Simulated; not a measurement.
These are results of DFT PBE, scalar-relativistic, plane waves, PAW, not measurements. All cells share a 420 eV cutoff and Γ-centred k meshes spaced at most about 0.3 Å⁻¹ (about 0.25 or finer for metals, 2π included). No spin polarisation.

These are static total energies at zero pressure.

Two relaxed structures of GaS2:

A.

```
CELL_PARAMETERS angstrom
-2.94557 2.94557 3.40738
2.94557 -2.94557 3.40738
2.94557 2.94557 -3.40738
ATOMIC_POSITIONS crystal
Ga 0.25000 0.25000 0.00000
Ga 0.75000 0.75000 0.00000
S 0.62185 0.12185 0.74370
S 0.12185 0.37815 0.50000
S 0.37815 0.87815 0.25630
S 0.87815 0.62185 0.50000
```

B.

```
CELL_PARAMETERS angstrom
3.54198 0.00000 0.00000
-1.77099 3.06745 0.00000
0.00000 0.00000 10.16263
ATOMIC_POSITIONS crystal
Ga 0.00000 0.00000 0.75000
Ga 0.00000 0.00000 0.25000
S 0.66667 0.33333 0.60877
S 0.33333 0.66667 0.10877
S 0.66667 0.33333 0.89123
S 0.33333 0.66667 0.39123
```

Question: Which is lower in energy, and by how much?

Answer: B is lower, by 23 meV/atom. A has space group I4/mcm (No. 140), 19.7 Å³/atom and no gap on its mesh; B has space group P6_3/mmc (No. 194), 18.4 Å³/atom and no gap. Counting S atoms around Ga (those within 1.25 times the shortest such distance or 1.15 times the sum of covalent radii, 1.27 where that leaves under three; the shortest distance is added where it exceeds 1.18 times the sum of covalent radii), A has Ga 8 from 2.9 Å and B has Ga 6. A holds S–S pairs (shortest 2.03 Å); in B the shortest S–S distance is 2.87 Å. Both come from invented guesses. The lowest form computed isn't among them: it has space group P-3m1 (No. 164), 23.4 Å³/atom and lies 74 meV/atom below the best shown.

For metals, differences of a few meV/atom aren't resolved. No dispersion correction is applied, so the spacing and binding between layers, chains or molecules are poorly described (P6_3/mmc), and this can change margins and order among such cells. Cells relaxed within their symmetry can be saddle points. Some structure types and database cells were kept out of the candidates from the start, so a known form may be missing.
